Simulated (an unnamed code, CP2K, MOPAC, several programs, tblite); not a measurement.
Energy against volume for fluorite ZrO2, at fixed shape and fractional coordinates, computed by several methods (PBE and r2SCAN, where shown, with plane waves in the unnamed code); the cell shown is that of r2SCAN. Space group Fm-3m (No. 225), cubic; a = 5.089 Å in the conventional setting, 10.99 Å³ an atom. Around Zr lie 8 O at 2.20 Å; around O lie 4 Zr at 2.20 Å. No spin polarisation and no zero-point or thermal motion. Energies count from each curve's lowest point; fits are third-order Birch-Murnaghan.

```
CELL_PARAMETERS angstrom
0.00000 2.54471 2.54471
2.54471 0.00000 2.54471
2.54471 2.54471 0.00000
ATOMIC_POSITIONS crystal
Zr 0.00000 0.00000 0.00000
O 0.25000 0.25000 0.25000
O 0.75000 0.75000 0.75000
```

PBE/DZVP (CP2K), on the shape of the cell shown:

| V (Å³/atom) | E (meV/atom) |
| --- | --- |
| 9.667 | 185.70 |
| 10.327 | 49.13 |
| 10.986 | 0.00 |
| 11.645 | 13.09 |
| 12.304 | 72.59 |

V₀ = 11.15 Å³ an atom and B₀ = 237 GPa.

GFN1-xTB (tblite), on the shape of the cell shown, as a cluster of 96 atoms at the zone centre:
```
V (Å³/atom)  E (meV/atom)
      9.667        337.49
     10.327        186.66
     10.986         89.10
     11.645         30.19
     12.304          0.00
```
This method gives a far smaller gap than DFT, or none.
The lowest point is an end point, so the minimum isn't bracketed.

light PBE (260 eV, its own mesh), on the shape of the cell shown:
```tsv
V (Å³/atom)	E (meV/atom)
10.107	85.49
10.546	18.26
10.986	0.00
11.425	27.57
11.864	59.75
12.304	89.50
```
The points scatter about a smooth fit, as a low cutoff and a light mesh can make them, so no fit is quoted.

PM7 (MOPAC), on the shape of the cell shown, as a cluster of 96 atoms at the zone centre:
```tsv
V (Å³/atom)	E (meV/atom)
9.667	215.82
10.327	68.16
10.986	0.00
11.645	21.67
12.304	81.95
```
The points scatter about a smooth fit, so no fit is quoted.

GFN2-xTB (tblite), on the shape of the cell shown, as a cluster of 96 atoms at the zone centre:
```tsv
V (Å³/atom)	E (meV/atom)
9.667	234.15
10.327	119.61
10.986	50.23
11.645	12.88
12.304	0.00
```
This method gives a far smaller gap than DFT, or none.
The lowest point is an end point, so the minimum isn't bracketed.

The runs are scalar-relativistic, without spin-orbit coupling.

Wall times, where recorded: PBE single point in the unnamed code (6 runs, 3 atoms), 0.33 to 0.41 s each on 2 threads. They ran on Arm Neoverse V1. Each time covers all that its run computed. The hosts were shared, so the times are rough. The unnamed code was a development build.
